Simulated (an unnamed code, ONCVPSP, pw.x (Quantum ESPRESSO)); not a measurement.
**From atom to crystal: ONCV potential for radium (Ra)**

* Element: radium
* Generator: ONCVPSP 4.0.1
* Type: optimised norm-conserving Vanderbilt (ONCV)
* Functional: PBEsol
* Relativity: scalar-relativistic
* Frozen core: [Xe] 4f14 5d10
* Valence charge: 10
* Reference configuration: 6s2 6p6 7s2
* Partial waves: 6s+7s: rc 2.40 bohr, ncon 4, nbas 8, qcut 4.7 1/bohr, 2 projectors; 6p: rc 2.85 bohr, ncon 4, nbas 7, qcut 5.3 1/bohr, 2 projectors, debl 3.4 Ha; d scattering state at 0.03 Ha: rc 2.40 bohr, ncon 4, nbas 7, qcut 4.5 1/bohr, 2 projectors, debl 2 Ha
* Local potential: polynomial inside 2.10 bohr (lpopt 1, dvloc0 4 Ha)
* Core correction: Teter function, parameters optimised by the program

In the d channel the program set the typed energies aside and used 0.050, 2.050 Ha.

Atomic tests: cutoffs needed: 8.3 Ha and 9.8 Ha (the cutoffs (Ha) at which the residual kinetic energy of the hardest occupied pseudo-wave falls to 1 and 0.1 mHa per electron) The cutoffs count occupied waves only; projector 2 of the d channel, the hardest unoccupied one, needs 23 Ha at the loose tolerance.; ghost test: no bound ghost flagged; no localised positive-energy state flagged; largest excitation error: -33 meV (all-electron minus pseudo) for 6s2 6p5 7s2, out of 4 test configurations.

Crystal test: bcc Ra in pw.x 7.5, no spin, 9³ k-points, Fermi–Dirac smearing 0.01 Ry, cutoffs 50/200 Ry. The reference is all-electron LAPW (unnamed code) with the same functional, mesh and smearing; V0 and B0 come from Birch–Murnaghan fits to the pressures at five volumes. Errors are pseudo minus all-electron; Δ is the rms difference of the E(V) curves that follow from these fits, minima aligned, over ±6 % about the mean V0. Mesh and smearing are coarse, so the numbers serve the comparison and aren't converged zero-temperature values; the lattice is a test structure that the element need not adopt.

```
V (Å³/atom)  P all-electron (GPa)  P pseudo (GPa)
     64.820                  0.02            0.11
     66.526                 -0.19           -0.11
     68.232                 -0.37           -0.30
     69.938                 -0.54           -0.48
     71.644                 -0.69           -0.64
```

All-electron: a0 = 5.065 Å (V0 = 64.97 Å³/atom), B0 = 8.3 GPa.

Pseudopotential: mean pressure error (GPa): +0.07; a0 (Å): 5.083; a0 error (%): +0.35; B0 error (%): +1.3; Δ (meV/atom): 1.2.

**Question.** At the middle volume, how do free energy and pressure move when the wave cutoff is lowered (ecutrho kept at four times it)?

**Answer.**

```
cutoff (Ry)  shift of F (meV/atom)  shift of P (GPa)
         22                   +3.8             -0.09
         30                   +0.4             +0.00
         40                   +0.1             +0.00
```

The run at the middle volume (35 k-points, 7 iterations) took about 8.7 s on one core of a shared host (Intel(R) Xeon(R) 6975P-C, 128 threads, 992 GiB, load 16).
